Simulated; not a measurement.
The calculation used DFT PBE, scalar-relativistic, plane waves, PAW. All cells share a 420 eV cutoff and Γ-centred k meshes spaced at most about 0.3 Å⁻¹ (about 0.25 or finer for metals, 2π included). No spin polarisation.

All energies are static (0 K, no zero-point motion).

Question: Order these relaxed structures of CdTe₅ by energy, lowest first, with the energy over the lowest of them.
A. Space group P6/mmm (No. 191), hexagonal, a = 8.084 Å, c = 4.095 Å. Around Cd lie 6 Te at 4.04 Å and 2 Cd at 4.09 Å (long against covalent radii, as for large ions); Te on a site of symmetry mmm has 4 Te at 3.10 Å, 6 Te at 4.04–4.09 Å and 2 Cd at 4.04 Å; Te on a site of symmetry -6m2 is surrounded by 6 Te at 3.10 Å.
B. Space group R32 (No. 155), trigonal, a = 7.311 Å, c = 12.456 Å. Around Cd lie 6 Te at 3.12 Å; Te on a site of symmetry 2 is surrounded by 2 Te at 3.06 Å, 2 Cd at 3.12 Å and 2 Te at 3.44 Å; Te on a site of symmetry 3 has 3 Te at 3.06 Å and 3 Te at 3.44 Å.
C. Space group P6/mmm (No. 191), hexagonal, a = 6.975 Å, c = 4.911 Å. Around Cd lie 18 Te at 4.03–4.27 Å (long against covalent radii, as for large ions); Te on a site of symmetry mmm has 4 Te at 3.18 Å, 4 Te at 3.49 Å and 4 Cd at 4.27 Å; Te on a site of symmetry -6m2 is surrounded by 6 Te at 3.18 Å, 3 Te at 4.03 Å and 3 Cd at 4.03 Å.

Answer: B (0 meV/atom), A (176 meV/atom), C (258 meV/atom). Forms: B R32; A P6/mmm; C CaCu5 type, P6/mmm. Counting Te atoms around Cd (those within 1.25 times the shortest such distance or 1.15 times the sum of covalent radii, 1.27 where that leaves under three; the shortest distance is added where it exceeds 1.18 times the sum of covalent radii): B has Cd 6; A has Cd 6 from 4.0 Å; C has Cd 18 from 4.0 Å. All come from invented guesses. Even the lowest of the cells shown lies +0.07 eV/atom against the elements.

Spin–orbit coupling, which can matter for Te, is left out. Cells relaxed within their symmetry can be saddle points. Some structure types and database cells were kept out of the candidates from the start, so a known form may be missing.
